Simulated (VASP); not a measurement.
The system is RhO2.

```
Rh O
1.0
     0.00000    2.39676    2.39676
     2.39676    0.00000    2.39676
     2.39676    2.39676    0.00000
Rh O
1 2
Direct
  0.00000 0.00000 0.00000
  0.25000 0.25000 0.25000
  0.75000 0.75000 0.75000
```

The cell comes from a database or a generator and needn't be the stable form of this composition.

| Property | Result |
| --- | --- |
| Program | VASP 6.6.1 |
| Task | relaxation of cell and atoms |
| Functional | PBEsol |
| Potentials or basis | VASP PAW PBE potentials, release 64 (Rh_pv, O) |
| Cutoff | 600 eV |
| k mesh | 10 × 10 × 10 |
| Occupations | fermi-dirac, width 0.05 eV |
| Spin | no spin polarisation |

At the start: pressure 9.9 GPa; volume 9.18 Å³/atom.

Task: How do energy, volume and symmetry change on relaxing?

Result: Over 3 steps the energy falls by 8.9 meV/atom and the volume is 9.48 Å³/atom (+3.3 %); space group Fm-3m (No. 225, to 0.05 Å).

The path:
```tsv
step	energy change (eV)	largest force (eV/Å)	pressure (GPa)	volume (Å³)
1	0.0000	0.0000	9.86	27.54
2	0.0302	0.0000	-12.31	29.85
3	-0.0268	0.0000	-0.11	28.45
```

Final structure:
```
Rh O
1.0
     0.00000    2.42287    2.42287
     2.42287    0.00000    2.42287
     2.42287    2.42287    0.00000
Rh O
1 2
Direct
  0.00000 0.00000 0.00000
  0.25000 0.25000 0.25000
  0.75000 0.75000 0.75000
```

Caveat: the PAW data sets were made with another functional, which shifts forces and pressure a little; an odd number of electrons without spin polarisation forces a metal; a magnetic or distorted state may lie lower.

Time and hardware: the PBEsol cell relaxation behind this (3 atoms in its input) needed 40 s of wall time on one MPI rank of Intel Xeon 6975P-C (Granite Rapids). The command was `mpirun -np 1 vasp_std > vasp.out`. The host was shared, so the time is rough.
